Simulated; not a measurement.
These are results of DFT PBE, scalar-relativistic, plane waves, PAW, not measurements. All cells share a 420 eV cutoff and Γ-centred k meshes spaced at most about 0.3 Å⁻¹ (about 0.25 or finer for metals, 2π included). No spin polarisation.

Energies over the elements count from the elements' standard structures at the same level, with no fitted energy shifts.

All energies are static (0 K, no zero-point motion). Larger cells and other orderings weren't all tried, so the list isn't exhaustive. No dispersion correction is applied, so the spacing and binding between layers, chains or molecules are poorly described. The reference form of S is held partly by dispersion forces, which this level lacks.

A search for Be₂S gave 9 distinct relaxed structures. Coordination counts S atoms around Be (those within 1.25 times the shortest such distance or 1.15 times the sum of covalent radii; the shortest distance is added where it is long for a bond; a slash parts the counts of unlike sites). Cells relaxed within their symmetry can be saddle points.

Problem. What is the best candidate for Be₂S?

Solution. The one with space group Pnma (No. 62), reached from: a cell proposed by chemical analogy. It has a = 3.329 Å, b = 3.238 Å, c = 16.757 Å, 15.1 Å³/atom, no gap on the mesh. Be on its first site is surrounded by 2 S at 2.06 Å, 6 Be at 2.33–2.40 Å and 2 Be at 2.59 Å; Be on its second site is surrounded by 2 S at 2.15 Å and 8 Be at 2.29–2.40 Å; S has 4 Be at 2.06–2.15 Å. Its energy over the elements is −0.34 eV/atom. Whether it is stable depends on the other phases of the system, which aren't compared here. An observed structure of this formula, if there is one, may be missing.

```xyz
12
Lattice="3.3291 0.0000 0.0000 0.0000 3.2379 0.0000 0.0000 0.0000 16.7566" Properties=species:S:1:pos:R:3 pbc="T T T"
Be    0.7818    2.4284    3.1994
Be    0.8827    0.8095   11.5776
Be    2.5472    2.4284   11.7813
Be    2.4464    0.8095    3.4030
Be    2.4464    2.4284    5.1789
Be    2.5473    0.8095   13.5572
Be    0.7819    0.8095    4.9753
Be    0.8827    2.4284   13.3536
S     0.8827    0.8095   14.7733
S     0.7818    2.4284    6.3951
S     2.5473    0.8095   10.3615
S     2.4464    2.4284    1.9832
```

Problem. How much higher is the I-42d structure with 12.6 Å³/atom and coordination Be 2 (reached from: GeSe2 type (I-4), changed on relaxing)?

Solution. 273 meV/atom. Its gap on the mesh is 0.28 eV.

Problem. How much higher is the P4/nmm structure with 12.7 Å³/atom and coordination Be 4/4 from 2.8 Å (reached from: Cr2As type (P4/nmm))?

Solution. 0.41 eV/atom. It has no gap on its mesh.
